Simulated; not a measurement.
# VFe, a known structure type with other elements, at an estimated volume

```xyz
2
Lattice="2.9403 0.0000 0.0000 0.0000 2.9403 0.0000 0.0000 0.0000 2.9403" Properties=species:S:1:pos:R:3 pbc="T T T"
Fe    1.4701    1.4701    1.4701
V     0.0000    0.0000    0.0000
```

Single point with HSE06, collinear spin. Cutoff 420 eV, PAW datasets, 6×6×6 Γ-centred k mesh, fermi-dirac filling (width 0.1 eV).

Magnetic state (reached from a saved solution, and it need not be the lowest): Fe1 up, V2 down.

**Question.** How large are the moments?

**Answer.** Fe1 +3.02, V2 -2.13 μB of spin moment in Bader basins; net size 0.89 μB a cell.

**Question.** Describe some of the short contacts.

**Answer.** Fe–V at 2.55 Å: least valence density 0.33 e/Å³ and ELF 0.32 there. Fe–Fe at 2.94 Å: least valence density 0.25 e/Å³ and ELF 0.40 there. V–V at 2.94 Å: least valence density 0.22 e/Å³ and ELF 0.34 there. Both are smooth PAW fields, read partly inside the augmentation spheres.

**Question.** Are the atoms at rest?

**Answer.** The forces vanish by the symmetry of the sites.

**Question.** What happens at the Fermi level?

**Answer.** It is a metal, with about 0.71 states/eV a cell as the mean within 0.25 eV of the Fermi level, mostly V d (58 %) and Fe d (14 %).

**Question.** Which element gives electrons and which takes them?

**Answer.** Bader charges in e: V +0.66, Fe -0.66. In the mean V gives up most and Fe takes most.

Origin: a known structure type with other elements, at an estimated volume, so it need not be a known compound. Caveats: the k mesh is coarse if the cell is a metal; atoms or cell far from equilibrium; the exchange threshold is loose for a stress; the SCF threshold is loose for a stress.

Time and hardware: the run behind this (2 atoms in its input) took 88 s on 2 threads (processor not recorded). The program was a development build.
